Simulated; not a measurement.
**CuF2, settings compared**

The command:

```bash
dft run input.yaml --threads 1 --pin off --max-ram 2560MiB --backend cpu --events-out ev --progress --plain --runs-dir out
```

input.yaml:

```yaml
crystal:
  lattice:
    - [4.82270219, 0.0, 0.0]
    - [0.0, 4.82270219, 0.0]
    - [0.0, 0.0, 3.17021137]
  atoms:
    - { symbol: Cu, position: [0.0, 0.0, 0.0], spin: 0.8 }
    - { symbol: Cu, position: [0.5, 0.5, 0.5], spin: 0.8 }
    - { symbol: F, position: [0.304, 0.304, 0.0] }
    - { symbol: F, position: [0.696, 0.696, 0.0] }
    - { symbol: F, position: [0.804, 0.196, 0.5] }
    - { symbol: F, position: [0.196, 0.804, 0.5] }
kpoints:
  mp_grid: { grid: [4, 4, 6], shift: [0, 0, 0] }
magnetization:
  spin_polarized: true
scf:
  occupations: { method: fermi_dirac }
hamiltonian:
  pseudopotentials: { kind: paw }
  xc: r2scan
basis:
  ecutwfc: 500
output:
  forces: true
  stress: true
  eigenvalues: true
```

Origin of the cell: a known structure type with other elements, at an estimated volume, so it need not be a known compound.

The smearing width isn't typed, so it takes its default of 0.1 eV.

Output of this run (shortened):

```
Pseudopotentials: kind: paw
Pseudopotential: Cu, paw, valence charge 19, recommended cutoff 500 eV (meta_gga), Cu.paw
Pseudopotential: F, paw, valence charge 7, recommended cutoff 500 eV (meta_gga), F.paw
Functional definition: r2SCAN
  exchange = r2scan_x(k0 = k0, k1 = k1, a1 = a1)
  correlation = r2scan_c
Crystal: 6 atoms, lattice volume = 73.734 Å³
Basis set: ecut = 500 eV, 1899 PW (Γ), exchange–correlation on 144×144×96 points (64 copies of the dense FFT grid, shifted against one another)
Bands: 41, of which v1, the nominal top of the filled ones, is band 33 counted from 1 (32 counted from 0)
Symmetry: 16 space group operations
Space group: P42/mnm (ITA 136), of the structure as read, at distance tolerance 4.2e-5 Å
[… 9 lines left out …]
Initial density: superposition of atomic densities (chi_scale 0.1, normalization cell, long waves kept (reshape's long-wave potential 0.02 eV rms))
Starting moments: Σ|m| = 1.6 μB on 2 of 6 sites
Functional: x = r2scan, c = r2scan; τ floored in thin density (d = 2e-4 eV/Å³)
SCF iter   1: F=—  HF=-16507.609400 eV  Δρ=1.94e-1  dr2=4.16e1  dr2_τ=7.73e-2  dr2_m=2.45e0  M=0.514 μB ∫|m|=0.535 μB  defer=10
SCF iter   2: F=—  HF=-16499.467197 eV  Δρ=4.27e-2  dr2=2.07e0  dr2_τ=8.87e-2  dr2_m=1.60e-1  M=1.282 μB ∫|m|=1.292 μB  defer=114  κ⁻¹=1.0e0(r=1)
SCF iter   3: F=—  HF=-16499.304624 eV  Δρ=2.22e-2  dr2=5.05e-1  dr2_τ=1.09e-2  dr2_m=1.24e-1  M=1.656 μB ∫|m|=1.674 μB  defer=112  κ⁻¹=7.7e-3(r=2)
SCF iter   4: F=—  HF=-16499.561889 eV  Δρ=1.88e-2  dr2=1.96e-1  dr2_τ=3.53e-3  dr2_m=1.12e-1  M=1.944 μB ∫|m|=1.991 μB  defer=112  κ⁻¹=1.5e-3(r=3)
SCF iter   5: F=—  HF=-16499.925456 eV  Δρ=1.34e-2  dr2=5.48e-2  dr2_τ=1.15e-3  dr2_m=3.87e-2  M=2.000 μB ∫|m|=2.101 μB  defer=112  κ⁻¹=6.2e-4(r=4)
[… 8 lines left out …]
SCF iter  14: F=—  HF=-16500.370396 eV  Δρ=3.92e-5  dr2=2.56e-6  dr2_τ=5.99e-8  dr2_m=3.10e-8  M=2.000 μB ∫|m|=2.110 μB  defer=112  κ⁻¹=1.8e-5(r=8)
SCF iter  15: F=—  HF=-16500.370392 eV  Δρ=3.61e-5  dr2=1.27e-6  dr2_τ=3.66e-8  dr2_m=1.03e-8  M=2.000 μB ∫|m|=2.110 μB  defer=112  κ⁻¹=3.7e-6(r=8)
SCF iter  16: F=—  HF=-16500.370399 eV  Δρ=2.65e-5  dr2=6.10e-7  dr2_τ=6.92e-9  dr2_m=2.32e-8  M=2.000 μB ∫|m|=2.110 μB  defer=112  κ⁻¹=4.8e-6(r=8)
SCF iter  17: F=—  HF=-16500.370400 eV  Δρ=1.24e-5  dr2=1.32e-7  dr2_τ=2.10e-9  dr2_m=2.00e-9  M=2.000 μB ∫|m|=2.110 μB  defer=112  κ⁻¹=1.8e-5(r=8)
SCF iter  18: F=-16500.370400 eV  HF=-16500.370400 eV  Δρ=7.55e-6  dr2=5.73e-8  dr2_τ=7.11e-10  dr2_m=7.87e-10  M=2.000 μB ∫|m|=2.110 μB
SCF 1 converged in 18 iterations: F = -16500.370400 eV  dr2 = 5.73e-8
this state was not tested for a lower state beside it, because the mixer in use, unlike msr1, does not test its closes by its own steps (another_mixer; see scf.mixing.algorithm and scf.lower_state_search)
SCF converged after 18 iterations
Magnetization: 2.0000 μB (34.0000 up, 32.0000 down)
Absolute magnetization: 2.1048 μB (∫|ρ↑−ρ↓|, with the PAW one-centre terms)
Spin contamination: 0.0033 ħ² per cell (⟨S²⟩ above its minimum at these occupations)
Per-site moments (μB) at R_I (Å): [(0.772944, 0.855269), (0.772944, 0.855269), (0.120423, 0.855269), (0.120423, 0.855269), (0.120423, 0.855269), (0.120423, 0.855269)]
Free energy (F): -16500.370400 eV
Harris-Foulkes:  -16500.370400 eV  (|F-HF|=3.67e-8)
Internal energy: -16500.273648 eV  (E = F + TS)
E sigma→0 (E₀):  -16500.322024 eV
Entropy (-TS):   -0.096752 eV (-16.125 meV/atom)
Fermi energy:    5.266067 eV
--- Per-component energies (eV) ---
  E_band       = -1326.997417
  E_kinetic    = 1412.781316
  E_local      = -12947.294187  (includes V_loc(G=0)·N_el)
  E_nonlocal   = 1087.251612
  E_hartree    = 5513.309169
  E_xc         = -476.982765
  E_vxc        = -701.174875  (∫ρ·V_xc dr)
  E_paw        = -4166.671435  (= ΣΔE_a)
  E_vpaw       = -1255.262122  (= ΣTr[D̂ρ^β])
  E_aug_tail   = 0.004174  (compensation charges beyond the density's cutoff)
  E_vtau       = 50.092159  (kinetic-family band-sum trace: ∫τ·v_τ [+ j·A + Jᵃ·Aᵃ] dr)
  E_ewald      = -6921.943749
  E_core_change = -0.727782  (= ΣΔE_core)
[… 5 lines left out …]
  atom   2  Cu    -0.000000    -0.000000    -0.000000
  atom   3  F      0.151634     0.151634     0.000000
  atom   4  F     -0.151634    -0.151634    -0.000000
  atom   5  F      0.151634    -0.151634     0.000000
  atom   6  F     -0.151634     0.151634    -0.000000
  max |Σ_I F_I| component: 2.78e-17 eV/Å
--- Stress (GPa, compression-positive) ---
       -8.623512       0.000000      -0.000000
        0.000000      -8.623512       0.000000
       -0.000000       0.000000     -11.042269
  P = ⅓ Tr σ = -9.4298 GPa (-94.298 kbar)
```

The same input was run again with these changes:

1. `basis.ecutrho_ratio` default → 4
2. `scf.algorithm` default → direct_min
3. `scf.lower_state_search` default → "off"; `hamiltonian.hubbard` default → { sites: [{ species: Cu, l: d, u_eff: 2.0 }], double_counting: amf }
4. `basis.ecutrho_ratio` default → 1; `scf.max_iter` default → 50

```json
{"run": "base", "end": "converged", "SCF iterations": "18", "P (GPa)": "-9.43", "max force component (eV/Å)": "0.152", "moment (μB)": "2.00", "ΔE(σ→0) (meV/atom)": "0"}
{"run": "1", "end": "converged", "SCF iterations": "18", "P (GPa)": "-9.43", "max force component (eV/Å)": "0.152", "moment (μB)": "2.00", "ΔE(σ→0) (meV/atom)": "0.00"}
{"run": "2", "end": "converged", "SCF iterations": "13", "P (GPa)": "-9.43", "max force component (eV/Å)": "0.152", "moment (μB)": "2.00", "ΔE(σ→0) (meV/atom)": "0.00"}
{"run": "3", "end": "converged", "SCF iterations": "21", "P (GPa)": "-9.45", "max force component (eV/Å)": "0.065", "moment (μB)": "2.00", "ΔE(σ→0) (meV/atom)": "–"}
{"run": "4", "end": "converged", "SCF iterations": "18", "P (GPa)": "7.54", "max force component (eV/Å)": "0.192", "moment (μB)": "2.00", "ΔE(σ→0) (meV/atom)": "-459.68"}
```

Energies are compared only where functional, datasets, charge and starting cell are the same.

Not properties of the system: run 4 (a density cutoff below four times the waves').

Caveats of the base run: one start, so the magnetic state may not be the lowest; the k mesh is coarse if the cell is a metal.

Run 4: the cutoff lies below the datasets' advice.

The base run took 32 s on 1 thread of Arm Neoverse V2, with other jobs on the host, peak memory 0.55 GiB, from the program's own first density.
